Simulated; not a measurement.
Input

```yaml
crystal:
  lattice:
    - [7.7482427949, 0.0, 0.0]
    - [-3.8741213974, 6.710175095, 0.0]
    - [0.0, 0.0, 4.6173628942]
  atoms:
    - { symbol: Rb, position: [1.0, 0.0, 1.0] }
    - { symbol: Rb, position: [0.3333333333, 0.6666666667, 0.5] }
    - { symbol: Rb, position: [0.6666666667, 0.3333333333, 0.5] }
hamiltonian:
  xc: pbesol
  pseudopotentials:
    kind: paw
    paw:
      Rb: "pseudopotentials/Rb.paw"
basis:
  ecutwfc: 420
  fft_grid_basis: typed
kpoints:
  mp_grid: { grid: [5, 5, 8], shift: [0, 0, 0] }
magnetization:
  spin_polarized: false
scf:
  occupations: { method: fermi_dirac, width: 0.1 }
  lower_state_search: "off"
output:
  stress: true
  write_density: true
  write_potential: true
  elf: true
  volumetric_format: npy
```

Output

```
Warning: the record states the generating functional pbe (its physics header spells it `PBE`), which answers neither for hamiltonian.xc's functional nor for the pbesol family's — results may be inconsistent (PPs are generated against a specific XC)
Engine: dft, x86_64-unknown-linux-gnu
Pseudopotentials: kind: paw
Pseudopotential: Rb, paw, valence charge 9, recommended cutoff 420 eV (normal) 
Functional definition: PBEsol
  exchange = pbesol_x
  correlation = pbesol_c
Crystal: 3 atoms, lattice volume = 240.066 Å³
Basis set: ecut = 420 eV, 4677 PW (Γ)
Bands: 18, of which v1, the nominal top of the filled ones, is band 14 counted from 1 (13 counted from 0)
Symmetry: 24 space group operations
Space group: P6/mmm (ITA 191), of the structure as read, at distance tolerance 6.2e-5 Å
k-points: 25 of 200
Non-local potential: Rb, projectors of the file, l = 0: 3, l = 1: 2, l = 2: 2
PAW form: soft (Blöchl's): semilocal exchange-correlation on the pseudo side does not see the compensation charge
PAW frozen core: Rb, regenerated for the run's functional, and the local potential with it (the file was generated under x = pbe(κ = 0.804, μ = 0.2195149727645171), c = pbe(β = 0.06672455060314922))
PAW one-centre angular grid: Rb, 110 points (default); XC on 64 Gauss nodes
Initial density: superposition of atomic densities (neutral atoms: chi_scale 0, normalization atom), corrected by the library's trained network
Initial wavefunctions: pseudopotential atomic-orbital guess
Functional: x = pbesol(κ = 0.804, μ = 0.12345679012345678), c = pbesol(β = 0.046)
SCF iter   1: F=—  HF=-9650.975217 eV  |F-HF|=—  |Δ(HF+E_count)|=         —  Δρ=6.91e-4  dr2=1.02e-3  ethr=1.77e-3  ⟨swp⟩=7.8  Hψ=2412  notcnv=0
SCF iter   2: F=—  HF=-9650.976006 eV  |F-HF|=—  |Δ(HF+E_count)|=   7.90e-4  Δρ=3.32e-4  dr2=5.00e-4  ethr=3.77e-6  ⟨swp⟩=2.9  Hψ=1079  notcnv=0
SCF iter   3: F=—  HF=-9650.976043 eV  |F-HF|=—  |Δ(HF+E_count)|=   3.65e-5  Δρ=1.03e-4  dr2=1.36e-4  ethr=1.85e-6  ⟨swp⟩=2.5  Hψ=639  notcnv=0
SCF iter   4: F=—  HF=-9650.976009 eV  |F-HF|=—  |Δ(HF+E_count)|=   3.41e-5  Δρ=4.09e-5  dr2=1.92e-5  ethr=5.03e-7  ⟨swp⟩=1.9  Hψ=489  notcnv=0
SCF iter   5: F=—  HF=-9650.976017 eV  |F-HF|=—  |Δ(HF+E_count)|=   8.43e-6  Δρ=2.15e-5  dr2=1.37e-6  ethr=7.13e-8  ⟨swp⟩=2.0  Hψ=503  notcnv=0
SCF iter   6: F=—  HF=-9650.976018 eV  |F-HF|=—  |Δ(HF+E_count)|=   3.38e-7  Δρ=4.49e-6  dr2=1.45e-7  ethr=5.08e-9  ⟨swp⟩=2.6  Hψ=656  notcnv=0
SCF iter   7: F=-9650.976018 eV  HF=-9650.976018 eV  |F-HF|=9.46e-10  |Δ(HF+E_count)|=   2.18e-8  Δρ=1.23e-6  dr2=1.15e-8  ethr=3.70e-10  ⟨swp⟩=10.3  Hψ=3174  notcnv=0
SCF 1 converged in 7 iterations: F = -9650.976018 eV  dr2 = 1.15e-8
SCF converged after 7 iterations
Free energy (F): -9650.976018 eV
Harris-Foulkes:  -9650.976018 eV  (|F-HF|=9.46e-10)
Internal energy: -9650.885833 eV  (E = F + TS)
E sigma→0 (E₀):  -9650.930925 eV
Entropy (-TS):   -0.090185 eV (-30.062 meV/atom)
Fermi energy:    2.439828 eV
--- Per-component energies (eV) ---
  E_band       = -341.269832
  E_kinetic    = 573.212922
  E_local      = -2053.195603  (includes V_loc(G=0)·N_el)
  E_nonlocal   = 525.738292
  E_hartree    = 565.410262
  E_xc         = -383.698424
  E_vxc        = -403.409149  (∫ρ·V_xc dr)
  E_paw        = -7707.877940  (= ΣΔE_a)
  E_vpaw       = -114.436575  (= ΣTr[D̂ρ^β])
  E_aug_tail   = -0.000004  (compensation charges beyond the density's cutoff)
  E_ewald      = -1170.846351
  E_core_change = 0.371012  (= ΣΔE_core)
  E_smearing   = -0.090185  (= −TS)
  E_closure    = -0.000000  (closes the sum)
  Σ components = -9650.976018   (vs F -9650.976018, Δ=0.00e0)
--- Stress (GPa, compression-positive) ---
        0.290415       0.000000       0.000000
        0.000000       0.290415       0.000000
        0.000000       0.000000       0.271861
  P = ⅓ Tr σ = 0.2842 GPa (2.842 kbar)
--- Band table (eV; the first three rows and the last of 25) ---
  k-point 0: bands = ["-26.3940", "-26.3837", "-26.2906", "-10.5491", "-10.5491", "-10.4608", "-10.4608", "-10.4378", "-10.4134", "-10.3689", "-10.3689", "-10.3348", "0.2891", "3.5443", "3.5443", "3.5568", "3.5568", "3.5709"]
  k-point 1: bands = ["-26.3933", "-26.3831", "-26.2899", "-10.5469", "-10.5469", "-10.4568", "-10.4568", "-10.4560", "-10.4304", "-10.3693", "-10.3693", "-10.3533", "0.4325", "3.5800", "3.5800", "3.5802", "3.5802", "3.7113"]
  k-point 2: bands = ["-26.3917", "-26.3815", "-26.2884", "-10.5416", "-10.5416", "-10.4993", "-10.4710", "-10.4465", "-10.4465", "-10.3974", "-10.3709", "-10.3709", "0.8452", "3.6397", "3.6397", "3.6839", "3.6839", "3.8192"]
  k-point 24: bands = ["-26.3854", "-26.3834", "-26.2861", "-10.5559", "-10.5517", "-10.5418", "-10.5016", "-10.4677", "-10.4438", "-10.4177", "-10.3736", "-10.3702", "2.8296", "2.9401", "3.2362", "3.3088", "3.4374", "3.6580"]
```

The PBEsol equation of state behind this (3 atoms in its input) took 3.6 s of wall time on 2 threads of Intel Xeon Platinum 8259CL (Skylake/Cascade Lake). The host was shared with other jobs. The program was a development build.
